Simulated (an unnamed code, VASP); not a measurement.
This is a calculation of NiO for VASP 6.6.1.

INCAR

```
  PREC = Accurate
  ENCUT = 520
  EDIFF = 1E-7
  ISMEAR = -1
  SIGMA = 0.05
  LREAL = False
  LASPH = True
  NELM = 100
  ALGO = Normal
  ISIF = 2
  LWAVE = False
  LCHARG = False
  ISPIN = 2
  MAGMOM = 1 0
  LORBIT = 11
  LMAXMIX = 4
  GGA = PE
  NBANDS = 19
```

KPOINTS

```
regular mesh
0
Gamma
  11 11 11
```

POSCAR

```
NiO
1.0
    0.0000000000      2.0621708800      2.0621708800
    2.0621708800      0.0000000000      2.0621708800
    2.0621708800      2.0621708800      0.0000000000
Ni O
1 1
Direct
    0.0000000000      0.0000000000      0.0000000000
    0.7500000000      0.7500000000      0.7500000000
```

Potentials or basis: VASP PAW PBE potentials, release 64 (Ni, O).

Command:

```console
$ cat potpaw_PBE.64/Ni/POTCAR potpaw_PBE.64/O/POTCAR > POTCAR
$ mpirun -np 1 vasp_std > vasp.out
```

**Question.** Translate it to the unnamed code. Potentials there: unnamed-code PAW.

**Answer.** As run (the cutoff follows the program's own potentials):

The input input.yaml:

```yaml
crystal:
  lattice:
    - [0.0, 2.06217088, 2.06217088]
    - [2.06217088, 0.0, 2.06217088]
    - [2.06217088, 2.06217088, 0.0]
  atoms:
    - { symbol: Ni, position: [0.0, 0.0, 0.0], spin: 1.0 }
    - { symbol: O, position: [0.75, 0.75, 0.75] }
hamiltonian:
  xc: pbe
  pseudopotentials: { kind: paw }
magnetization:
  spin_polarized: true
kpoints:
  mp_grid: { grid: [11, 11, 11] }
scf:
  occupations: { method: fermi_dirac, width: 0.05 }
output:
  forces: true
  stress: true
  eigenvalues: true
```

Potentials or basis: unnamed-code PAW.

Run with:

```bash
$ dft run input.yaml --threads 1 --pin off --max-ram 3584MiB --backend cpu --events-out ev --progress --plain --runs-dir out
```

Both were run:

|  | VASP | unnamed code | unnamed code less VASP |
| --- | --- | --- | --- |
| gap on the k mesh at the Fermi level (eV) | none | none | - |
| net moment per atom (μB) | 0.51 | 0.52 | +0.018 |
| size of the moment on the site where the two differ most (μB) | 0.80 | 0.78 | -0.018 |

Site moments also hang on the region over which each program counts them. A gap of «none» marks a metal or a gap that the smearing closes. The functional is the same, so the differences come from potentials, cutoffs and numerics. The two sets of potentials don't hold the same shells in valence.

Caveats: a cell with one magnetic atom can't hold antiferromagnetic order, which such compounds often take; semilocal functionals often make such compounds metallic where correlation or magnetic order opens a gap, which also shifts bond lengths. With open d or f shells a metallic result of PBE can be an artefact of self-interaction; +U or a hybrid may open a gap.

Run times:

- unnamed code: 3.8 s of wall time on 1 thread of an Intel Xeon at 2.3 GHz, started by `dft run input.yaml --threads 1 --pin off --max-ram 3584MiB --backend cpu --events-out ev --progress --plain --runs-dir out`.

Each time is that of a single run on a shared host, so it is rough. A time includes anything else that the run computed. The unnamed code was a development build. These times show the scale of the cost.
